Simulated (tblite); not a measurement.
**GFN2-xTB (tblite) on LaAs: a test of settings**

Aim: start from a run with usual settings and see what each changed setting does to the results.

Computed with tblite 0.8.0 (GFN2-xTB (tblite), atoms fixed, no spin polarisation, unless a step's input says otherwise).

## 1. Starting point

Symmetry: F-43m, No. 216, cubic system. Conventional cell: a = 6.800 Å, b = 6.800 Å, c = 6.800 Å, α = 90.00°, β = 90.00°, γ = 90.00°. La (site symmetry -43m) has 4 As at 2.94 Å as nearest neighbours. As (site symmetry -43m) is surrounded by 4 La at 2.94 Å.

Coordinates:

```xyz
2
Lattice="0.0000 3.4001 3.4001 3.4001 0.0000 3.4001 3.4001 3.4001 0.0000" Properties=species:S:1:pos:R:3 pbc="T T T"
La    0.0000    0.0000    0.0000
As    1.7001    1.7001    1.7001
```

The structure type (zincblende) is imposed and need not be the compound's stable one.

## 2. The reference run

run.py

```python
import json
from ase import Atoms
from ase.build import make_supercell
from ase.units import Bohr, GPa, Hartree
from tblite.interface import Calculator

atoms = Atoms(['La', 'As'],
              cell=[[0.0, 3.40013156, 3.40013156], [3.40013156, 0.0, 3.40013156], [3.40013156, 3.40013156, 0.0]],
              scaled_positions=[[0.0, 0.0, 0.0], [0.25, 0.25, 0.25]],
              pbc=True)
cluster = make_supercell(atoms, [[-2, 2, 2], [-2, -2, 2], [2, -2, 2]])
calc = Calculator('GFN2-xTB', cluster.numbers, cluster.positions / Bohr, lattice=cluster.cell[:] / Bohr, periodic=cluster.pbc)
calc.set('temperature', 0.02 / Hartree)
calc.set('max-iter', 150)
res = calc.singlepoint()
levels = res.get('orbital-energies') * Hartree
nv = round(res.get('orbital-occupations').sum() / 2)
cells = len(cluster) // len(atoms)
out = {'energy_per_cell': res.get('energy') * Hartree / cells, 'homo': levels[nv - 1], 'lumo': levels[nv],
       'stress': (-res.get('virial') * Hartree / cluster.get_volume() / GPa).tolist(), 'charges': res.get('charges')[:len(atoms)].tolist(), 'electrons': 2 * nv / cells}
json.dump(out, open('results.json', 'w'))
for key, value in out.items():
    print(key, value)
```

The run is started by

```console
$ python run.py
```

The program printed, shortened:

```text
------------------------------------------------------------
  cycle        total energy    energy error   density error
------------------------------------------------------------
      1     -115.3173627181  -1.1554711E+02   2.6656409E-01
      2     -97.98449964850   1.7332863E+01   5.8991975E-01
      3     -116.3783358235  -1.8393836E+01   2.0020024E-01
      4     -116.6445838508  -2.6624803E-01   1.6070210E-01
      5     -117.0025963539  -3.5801250E-01   9.8423807E-02
      6     -117.0271598369  -2.4563483E-02   9.2378268E-02
      7     -117.1593125259  -1.3215269E-01   4.0389531E-02
      8     -117.1782904213  -1.8977895E-02   2.3499103E-02
      9     -117.1867432815  -8.4528602E-03   1.8840933E-02
     10     -117.1887841443  -2.0408628E-03   1.7031475E-02
     11     -117.1917535422  -2.9693979E-03   9.5134464E-03
     12     -117.1940845228  -2.3309806E-03   4.5473031E-03
     13     -117.1947910308  -7.0650804E-04   2.2794339E-03
     14     -117.1947287585   6.2272322E-05   2.5868224E-03
     15     -117.1947790393  -5.0280831E-05   2.4613638E-03
     16     -117.1947703962   8.6431098E-06   2.4163112E-03
     17     -117.1948549314  -8.4535132E-05   1.8713964E-03
     18     -117.1949922657  -1.3733432E-04   8.2581132E-04
     19     -117.1949951654  -2.8997271E-06   8.6019807E-04
     20     -117.1949951664  -1.0235652E-09   7.9946421E-04
     21     -117.1950034234  -8.2569336E-06   6.9681252E-04
     22     -117.1950135720  -1.0148668E-05   4.9937490E-04
     23     -117.1950149420  -1.3699373E-06   3.9427519E-04
     24     -117.1950158292  -8.8719712E-07   3.6420599E-04
     25     -117.1950155863   2.4284621E-07   3.6506464E-04
     26     -117.1950121146   3.4717190E-06   4.0567775E-04
     27     -117.1950159523  -3.8377426E-06   3.0952994E-04
[... 32 lines of this table left out ...]
     60     -117.1950188020   2.9698143E-08   5.1172711E-05
     61     -117.1950188296  -2.7623400E-08   3.4804028E-05
     62     -117.1950188341  -4.4496886E-09   3.1660669E-05
     63     -117.1950188337   3.5605296E-10   3.1236627E-05
     64     -117.1950188242   9.4890282E-09   3.6435398E-05
     65     -117.1950188298  -5.5291736E-09   3.3432771E-05
     66     -117.1950188319  -2.1941844E-09   3.2981916E-05
     67     -117.1950188314   5.9826277E-10   3.2819789E-05
     68     -117.1950188368  -5.4260312E-09   2.9060325E-05
     69     -117.1950188425  -5.6830061E-09   2.6859224E-05
     70     -117.1950188426  -9.6449071E-11   2.7126249E-05
     71     -117.1950188460  -3.4108041E-09   2.3376280E-05
     72     -117.1950188509  -4.8917030E-09   1.7469763E-05
------------------------------------------------------------

 total:                                   9.440 sec
energy_per_cell -99.6574655651161
homo -9.574127933951779
lumo -9.385116205143675
stress [[-0.4006305390284732, -8.044547226937792e-07, 9.523539963694846e-07], [-8.044547226127624e-07, -0.4006305383344812, 7.858892826240626e-07], [9.52353996351979e-07, 7.858892826759531e-07, -0.4006305385028036]]
charges [0.3866768295871612, -0.38664839434426146]
electrons 8.0
```

Run time: 10 s. Hardware: 1 thread of Arm Neoverse V1, shared host; peak memory 0.14 GiB.

Gap 0.19 eV; pressure -0.4 GPa. The 64 atoms of the cluster fold only a few k-points onto the zone centre, so gap and energy may not be converged in the cluster's size.

## 3. Change: mixer-damping = 0.7

run.py: that of step 2 with these lines changed.

```diff
@@ -14,2 +14,3 @@
 calc.set('max-iter', 150)
+calc.set('mixer-damping', 0.7)
 res = calc.singlepoint()
```

The run is started by

```console
$ python run.py
```

The program printed:

```text
------------------------------------------------------------
  cycle        total energy    energy error   density error
------------------------------------------------------------
      1     -115.3173627181  -1.1554711E+02   2.6656409E-01
      2     -58.73000099382   5.6587362E+01   1.0290689E+00
      3     -116.2675941007  -5.7537593E+01   1.9951318E-01
      4     -116.4585914803  -1.9099738E-01   1.6613325E-01
      5     -116.8766389237  -4.1804744E-01   1.1130370E-01
      6     -117.0161155520  -1.3947663E-01   9.5323302E-02
      7     -117.0139904041   2.1251479E-03   9.6041428E-02
      8     -117.0039800656   1.0010338E-02   9.9351275E-02
      9     -117.0027050067   1.2750589E-03   9.8820820E-02
     10     -116.9966179486   6.0870581E-03   1.0153273E-01
     11     -117.0145950225  -1.7977074E-02   9.6006236E-02
     12     -117.0957924737  -8.1197451E-02   7.0583624E-02
     13     -117.1104051015  -1.4612628E-02   6.5573079E-02
     14     -117.1316403736  -2.1235272E-02   5.6275960E-02
     15     -117.1484217700  -1.6781396E-02   4.6406556E-02
     16     -117.1519861426  -3.5643725E-03   4.5393941E-02
     17     -117.1515267640   4.5937861E-04   4.5712373E-02
     18     -117.1519623699  -4.3560593E-04   4.5693720E-02
     19     -117.1660703124  -1.4107943E-02   3.2994014E-02
     20     -117.1686823749  -2.6120625E-03   3.1196705E-02
     21     -117.1784079622  -9.7255873E-03   2.4836397E-02
     22     -117.1809643048  -2.5563427E-03   2.2820725E-02
     23     -117.1815247501  -5.6044526E-04   2.2485492E-02
     24     -117.1818142395  -2.8948942E-04   2.1798839E-02
     25     -117.1884658539  -6.6516144E-03   1.5974359E-02
     26     -117.1906744918  -2.2086378E-03   1.1549457E-02
     27     -117.1921639876  -1.4894959E-03   1.0229097E-02
[... 91 lines of this table left out ...]
    119     -117.1950187568  -3.3578132E-08   6.2520485E-05
    120     -117.1950187560   8.2377483E-10   6.2704718E-05
    121     -117.1950187645  -8.4617682E-09   5.8364179E-05
    122     -117.1950187701  -5.5946998E-09   4.8661549E-05
    123     -117.1950187799  -9.7956701E-09   4.6632403E-05
    124     -117.1950187757   4.1246153E-09   4.7193389E-05
    125     -117.1950187768  -1.0454073E-09   4.6158601E-05
    126     -117.1950187982  -2.1380046E-08   4.1698481E-05
    127     -117.1950187987  -5.6301985E-10   4.1938766E-05
    128     -117.1950188126  -1.3911148E-08   3.7149333E-05
    129     -117.1950188344  -2.1778860E-08   2.6169480E-05
    130     -117.1950188286   5.8042957E-09   3.0580822E-05
    131     -117.1950188443  -1.5685075E-08   1.7883558E-05
------------------------------------------------------------

 total:                                  15.535 sec
energy_per_cell -99.65746555953537
homo -9.574063932515955
lumo -9.385049724295484
stress [[-0.4005881089611238, -9.511751768509288e-07, 1.1703382309927984e-06], [-9.511751767965908e-07, -0.4005879830851174, 1.0872957158081348e-06], [1.1703382309767478e-06, 1.087295715810417e-06, -0.400587737245743]]
charges [0.38670975115674233, -0.38668117463531543]
electrons 8.0
```

Wall time 16 s (1 thread of Arm Neoverse V1, shared host); peak memory 0.14 GiB.

Against the reference run the gap moves by 0.00 eV and the energy by 0.0 meV/atom.

## 4. Change: temperature = 0.001

run.py: that of step 3 with these lines changed.

```diff
@@ -12,5 +12,4 @@
 calc = Calculator('GFN2-xTB', cluster.numbers, cluster.positions / Bohr, lattice=cluster.cell[:] / Bohr, periodic=cluster.pbc)
-calc.set('temperature', 0.02 / Hartree)
+calc.set('temperature', 0.001 / Hartree)
 calc.set('max-iter', 150)
-calc.set('mixer-damping', 0.7)
 res = calc.singlepoint()
```

The run is started by

```console
$ python run.py
```

The program printed:

```text
------------------------------------------------------------
  cycle        total energy    energy error   density error
------------------------------------------------------------
      1     -115.3173626820  -1.1554711E+02   2.6656410E-01
      2     -100.4720448482   1.4845318E+01   5.4838786E-01
      3     -116.4065091369  -1.5934464E+01   1.9734729E-01
      4     -116.6749065174  -2.6839738E-01   1.5660728E-01
      5     -117.0239483814  -3.4904186E-01   9.3548530E-02
      6     -117.0474186203  -2.3470239E-02   8.7051461E-02
      7     -117.1748125881  -1.2739397E-01   2.8641539E-02
      8     -117.1840934069  -9.2808188E-03   1.8773736E-02
      9     -117.1892917193  -5.1983124E-03   1.6104050E-02
     10     -117.1908428906  -1.5511713E-03   1.1300826E-02
     11     -117.1943697383  -3.5268477E-03   1.9626053E-03
     12     -117.1945253185  -1.5558015E-04   1.1334409E-03
     13     -117.1946009336  -7.5615132E-05   6.7879530E-04
     14     -117.1945981729   2.7606980E-06   7.3878803E-04
     15     -117.1945917202   6.4527656E-06   8.5567144E-04
     16     -117.1945840021   7.7180253E-06   1.0281194E-03
     17     -117.1945987724  -1.4770277E-05   7.0073096E-04
     18     -117.1946006124  -1.8399508E-06   6.3643370E-04
     19     -117.1945993357   1.2766235E-06   6.8614246E-04
     20     -117.1946068428  -7.5070918E-06   3.7617696E-04
     21     -117.1946082911  -1.4482468E-06   2.4796361E-04
     22     -117.1946090107  -7.1961274E-07   1.4896118E-04
     23     -117.1946089269   8.3758309E-08   1.6523206E-04
     24     -117.1946091004  -1.7352130E-07   9.5108731E-05
     25     -117.1946091685  -6.8058512E-08   8.7345188E-05
     26     -117.1946092383  -6.9832566E-08   9.0834728E-05
     27     -117.1946092099   2.8461656E-08   9.2424530E-05
     28     -117.1946093087  -9.8787595E-08   7.1965206E-05
     29     -117.1946093258  -1.7138262E-08   6.8444272E-05
     30     -117.1946093264  -5.8346927E-10   6.8270207E-05
     31     -117.1946093039   2.2508971E-08   7.5461628E-05
     32     -117.1946093494  -4.5483546E-08   6.3807557E-05
     33     -117.1946093921  -4.2767027E-08   3.7805179E-05
     34     -117.1946094055  -1.3407103E-08   3.2541911E-05
     35     -117.1946094052   3.1253933E-10   3.2494190E-05
     36     -117.1946092842   1.2104076E-07   8.0889975E-05
     37     -117.1946093200  -3.5811837E-08   6.9756307E-05
     38     -117.1946094076  -8.7599503E-08   2.8680170E-05
     39     -117.1946094084  -8.4476426E-10   2.8598865E-05
     40     -117.1946094110  -2.5581670E-09   2.5824605E-05
     41     -117.1946094167  -5.7507918E-09   1.4633426E-05
------------------------------------------------------------

 total:                                   6.732 sec
energy_per_cell -99.65711740043805
homo -9.577602432663902
lumo -9.388761282353798
stress [[-0.4191522850665287, -1.1000418014838798e-06, 1.1001208487699812e-06], [-1.100041801536259e-06, -0.41915228327676046, 1.10002694325159e-06], [1.100120848793272e-06, 1.1000269432493814e-06, -0.4191522832203306]]
charges [0.38879543827019813, -0.38879709008614766]
electrons 8.0
```

Run time: 7.5 s. Hardware: 1 thread of Arm Neoverse V1, shared host; peak memory 0.14 GiB.

Against the reference run the gap moves by 0.00 eV and the energy by +0.2 meV/atom.

## 5. Change: temperature = 0.1

run.py: that of step 4 with these lines changed.

```diff
@@ -12,3 +12,3 @@
 calc = Calculator('GFN2-xTB', cluster.numbers, cluster.positions / Bohr, lattice=cluster.cell[:] / Bohr, periodic=cluster.pbc)
-calc.set('temperature', 0.001 / Hartree)
+calc.set('temperature', 0.1 / Hartree)
 calc.set('max-iter', 150)
```

The run is started by

```console
$ python run.py
```

The program printed:

```text
------------------------------------------------------------
  cycle        total energy    energy error   density error
------------------------------------------------------------
      1     -115.4464270453  -1.1567617E+02   2.5862444E-01
      2     -96.98501605772   1.8461411E+01   6.1554306E-01
      3     -116.6683890894  -1.9683373E+01   1.7274055E-01
      4     -116.9191509867  -2.5076190E-01   1.2871868E-01
      5     -116.8230203147   9.6130672E-02   7.7058063E-02
      6     -117.2150142599  -3.9199395E-01   6.3092842E-02
      7     -117.2184059617  -3.3917018E-03   5.9389468E-02
      8     -117.2537054022  -3.5299440E-02   3.6449176E-02
      9     -117.2633257358  -9.6203336E-03   3.0947696E-02
     10     -117.2776827349  -1.4356999E-02   2.1955620E-02
     11     -117.2945179610  -1.6835226E-02   1.0049678E-02
     12     -117.2968631162  -2.3451552E-03   8.0486449E-03
     13     -117.2980866128  -1.2234966E-03   6.4787877E-03
     14     -117.2978396939   2.4691889E-04   6.1799153E-03
     15     -117.2977625038   7.7190140E-05   5.8160323E-03
     16     -117.2978100929  -4.7589104E-05   5.7606250E-03
     17     -117.2976507259   1.5936696E-04   5.6575380E-03
     18     -117.2985260955  -8.7536953E-04   4.6237964E-03
     19     -117.2987554517  -2.2935627E-04   4.3005734E-03
     20     -117.2987137060   4.1745718E-05   3.6947428E-03
     21     -117.2987152737  -1.5676429E-06   3.6623585E-03
     22     -117.2991045529  -3.8927925E-04   2.9646613E-03
     23     -117.2990799424   2.4610488E-05   2.8608372E-03
     24     -117.2998298368  -7.4989440E-04   1.2744840E-03
     25     -117.2998409042  -1.1067337E-05   1.0918940E-03
     26     -117.2998627045  -2.1800332E-05   9.7342201E-04
     27     -117.2998126025   5.0101978E-05   1.0783743E-03
[... 22 lines of this table left out ...]
     50     -117.2999703584  -1.4512266E-06   1.2705133E-04
     51     -117.2999705601  -2.0170656E-07   1.2023042E-04
     52     -117.2999705544   5.7241465E-09   1.2056560E-04
     53     -117.2999710855  -5.3114580E-07   9.5952518E-05
     54     -117.2999710994  -1.3820170E-08   1.0803353E-04
     55     -117.2999719313  -8.3191119E-07   6.0077538E-05
     56     -117.2999720247  -9.3405802E-08   5.1873652E-05
     57     -117.2999721022  -7.7495528E-08   4.1975830E-05
     58     -117.2999720858   1.6317216E-08   4.3406825E-05
     59     -117.2999721048  -1.8932624E-08   4.2685122E-05
     60     -117.2999720491   5.5650872E-08   4.7286246E-05
     61     -117.2999721519  -1.0273217E-07   3.2096253E-05
     62     -117.2999722152  -6.3309429E-08   1.8335955E-05
------------------------------------------------------------

 total:                                   8.739 sec
energy_per_cell -99.74671326857876
homo -9.399029504661215
lumo -9.180488772272614
stress [[0.2157483940021991, -1.9912805618076903e-07, 2.0055306678338976e-07], [-1.9912805613621465e-07, 0.21574856955191274, 1.9950500386828392e-07], [2.0055306673541914e-07, 1.9950500387564696e-07, 0.21574793100927275]]
charges [0.2688749371967838, -0.26888989812467956]
electrons 8.0
```

Run time: 9.5 s. Hardware: 1 thread of Arm Neoverse V1, shared host; peak memory 0.14 GiB.

Against the reference run the gap moves by +0.03 eV and the energy by -44.6 meV/atom. At a high electronic temperature the free energy holds a large −TS term.

## 6. Change: max-iter = 5

run.py: that of step 5 with these lines changed.

```diff
@@ -12,4 +12,4 @@
 calc = Calculator('GFN2-xTB', cluster.numbers, cluster.positions / Bohr, lattice=cluster.cell[:] / Bohr, periodic=cluster.pbc)
-calc.set('temperature', 0.1 / Hartree)
-calc.set('max-iter', 150)
+calc.set('temperature', 0.02 / Hartree)
+calc.set('max-iter', 5)
 res = calc.singlepoint()
```

The run is started by

```console
$ python run.py
```

The program printed:

```text
[... start of the log left out ...]
------------------------------------------------------------
  cycle        total energy    energy error   density error
------------------------------------------------------------
      1     -115.3173627181  -1.1554711E+02   2.6656409E-01
      2     -97.98449964850   1.7332863E+01   5.8991975E-01
      3     -116.3783358235  -1.8393836E+01   2.0020024E-01
      4     -116.6445838508  -2.6624803E-01   1.6070210E-01
      5     -117.0025963539  -3.5801250E-01   9.8423807E-02
------------------------------------------------------------

 total:                                   3.427 sec
tblite.exceptions.TBLiteRuntimeError: SCF not converged in 5 cycles
```

Wall time 4.1 s (1 thread of Arm Neoverse V1, shared host); peak memory 0.14 GiB.

The run did not converge.

## 7. Change: cluster = 1x1x1

run.py: that of step 6 with these lines changed.

```diff
@@ -10,6 +10,6 @@
               pbc=True)
-cluster = make_supercell(atoms, [[-2, 2, 2], [-2, -2, 2], [2, -2, 2]])
+cluster = make_supercell(atoms, [[-1, 1, 1], [-1, -1, 1], [1, -1, 1]])
 calc = Calculator('GFN2-xTB', cluster.numbers, cluster.positions / Bohr, lattice=cluster.cell[:] / Bohr, periodic=cluster.pbc)
 calc.set('temperature', 0.02 / Hartree)
-calc.set('max-iter', 5)
+calc.set('max-iter', 150)
 res = calc.singlepoint()
```

The run is started by

```console
$ python run.py
```

The program printed:

```text
------------------------------------------------------------
  cycle        total energy    energy error   density error
------------------------------------------------------------
      1     -14.27638183082  -1.4305100E+01   2.7808560E-01
      2     -13.52356960643   7.5281222E-01   3.1176366E-01
      3     -14.43824645641  -9.1467685E-01   1.8220652E-01
      4     -14.50459534793  -6.6348892E-02   1.0276079E-01
      5     -14.53579241073  -3.1197063E-02   4.9413483E-02
      6     -14.54038787021  -4.5954595E-03   2.8761081E-02
      7     -14.54301240713  -2.6245369E-03   1.7824844E-02
      8     -14.54369961896  -6.8721183E-04   2.9232092E-03
      9     -14.54373556486  -3.5945897E-05   2.4314782E-03
     10     -14.54374534298  -9.7781209E-06   1.3588055E-03
     11     -14.54374834582  -3.0028412E-06   1.0109260E-03
     12     -14.54375188509  -3.5392671E-06   9.3410863E-05
     13     -14.54375189046  -5.3784284E-09   8.7515763E-05
     14     -14.54375191224  -2.1778000E-08   4.9220301E-05
     15     -14.54375192960  -1.7360552E-08   4.1478759E-05
     16     -14.54375192630   3.3002117E-09   3.8360453E-05
     17     -14.54375177829   1.4800960E-07   1.9462769E-04
     18     -14.54375171690   6.1391408E-08   2.2872441E-04
     19     -14.54375168954   2.7356958E-08   2.3618909E-04
     20     -14.54375192976  -2.4021576E-07   2.6966890E-05
     21     -14.54375193299  -3.2306211E-09   5.9753334E-06
------------------------------------------------------------

 total:                                   0.444 sec
energy_per_cell -98.93891202280896
homo -10.059067525329485
lumo -9.32817033498704
stress [[-4.11664060693117, -3.93213958073625e-06, 3.931959689453999e-06], [-3.932139580544692e-06, -4.116640606611501, 3.932075576441415e-06], [3.931959689154354e-06, 3.932075576828463e-06, -4.116640607181694]]
charges [0.5702227007841906, -0.5702104970803896]
electrons 8.0
```

Wall time 1.2 s (1 thread of Arm Neoverse V1, shared host); peak memory 0.091 GiB.

Against the reference run the gap moves by +0.54 eV and the energy by +359.3 meV/atom. One cell at the zone centre alone can't describe the crystal.

## 8. Results

| change | ends | gap (eV) | energy (meV/atom) | pressure (GPa) | time |
| --- | --- | --- | --- | --- | --- |
| none | converged | 0.19 | 0 | -0.4 | 10 s |
| mixer-damping = 0.7 | converged | 0.00 | 0.0 | 0.0 | 16 s |
| temperature = 0.001 | converged | 0.00 | +0.2 | 0.0 | 7.5 s |
| temperature = 0.1 | converged | +0.03 | -44.6 | +0.6 | 9.5 s |
| max-iter = 5 | not converged | – | – | – | 4.1 s |
| cluster = 1x1x1 | converged | +0.54 | +359.3 | -3.7 | 1.2 s |

The first row holds values, the others changes from it. Keys are the program's: temperature in eV (tblite) or K (CP2K), cutoffs in Ry, CUTOFP in Å. Among the numerical settings, cluster = 1x1x1 moves the energy most (+359.3 meV/atom). 1 of the 5 changes gave no result. The changed runs test settings; they are no properties of the crystal.
